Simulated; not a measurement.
Theory: DFT PBE, scalar-relativistic, plane waves, PAW. Plane waves to 420 eV, a 6×6×6 mesh through Γ for the 10-atom cell and 0.02 eV Gaussian smearing; no spin polarisation.

Formation energies are uncorrected and refer to the elements' standard structures at the same level.

Question: Propose a candidate for a trigonal semiconductor with formula Mg₂Zn₃Te₅, with a gap near 1.3 eV, a formation energy near −0.62 eV/atom and about 31 Å³ per atom, in a cell of 10 atoms. Its symmetry should be R3m (No. 160).

Answer: Mg₂Zn₃Te₅, space group R3m (No. 160). Around Mg on its first site lie 4 Te at 2.77–2.82 Å; around Mg on its second site lie 4 Te at 2.77–2.81 Å; Zn on its first site is surrounded by 4 Te at 2.67–2.71 Å; around Te on its first site lie 3 Zn at 2.71 Å and 1 Mg at 2.82 Å; 6 more sites not described.

```yaml
crystal:
  lattice:
    - [2.22658, 1.28552, 18.30380]
    - [-2.22658, 1.28552, 18.30380]
    - [0.00000, -2.57103, 18.30380]
  atoms:
    - { symbol: Mg, position: [0.39795, 0.39795, 0.39795] }
    - { symbol: Mg, position: [0.80150, 0.80150, 0.80150] }
    - { symbol: Zn, position: [0.99755, 0.99755, 0.99755] }
    - { symbol: Zn, position: [0.20241, 0.20241, 0.20241] }
    - { symbol: Zn, position: [0.60001, 0.60001, 0.60001] }
    - { symbol: Te, position: [0.34658, 0.34658, 0.34658] }
    - { symbol: Te, position: [0.75028, 0.75028, 0.75028] }
    - { symbol: Te, position: [0.15364, 0.15364, 0.15364] }
    - { symbol: Te, position: [0.55124, 0.55124, 0.55124] }
    - { symbol: Te, position: [0.94884, 0.94884, 0.94884] }
```

| Item | Value |
| --- | --- |
| Volume per atom | 31.43 Å³ |
| Density | 4.66 g/cm³ |
| Energy over the elements | −0.620 eV/atom |
| Gap on the 6×6×6 mesh of the 10-atom cell | 1.27 eV |

The cell was found from a structure generator's guess, not taken from experiment. Other answers may fit too; this one was computed.

These runs have no spin–orbit coupling, which can matter for Te. Kohn–Sham gaps at this level usually fall short of measured ones. The missing spin–orbit coupling can work the other way here. The reference form of Te is held partly by dispersion forces, which this level lacks. A later test with randomly moved atoms came back to the same energy, though modes that don't fit the test's cell weren't probed.

Wall time of the runs with 10 atoms in the input, where recorded: PBE single point, 25 s; PBE cell relaxation (2 runs), 2.8 to 3 min each. They ran on 4 threads of Intel Xeon at 2.5 GHz (Skylake/Cascade Lake). Launch command: `dft run input.yaml --threads 4 --pin off --max-ram 8192MiB --backend cpu --events-out ev --progress --plain --runs-dir out`. The times give a sense of scale, and aren't a controlled comparison. The hosts were shared, so the times are rough. The program was a development build.
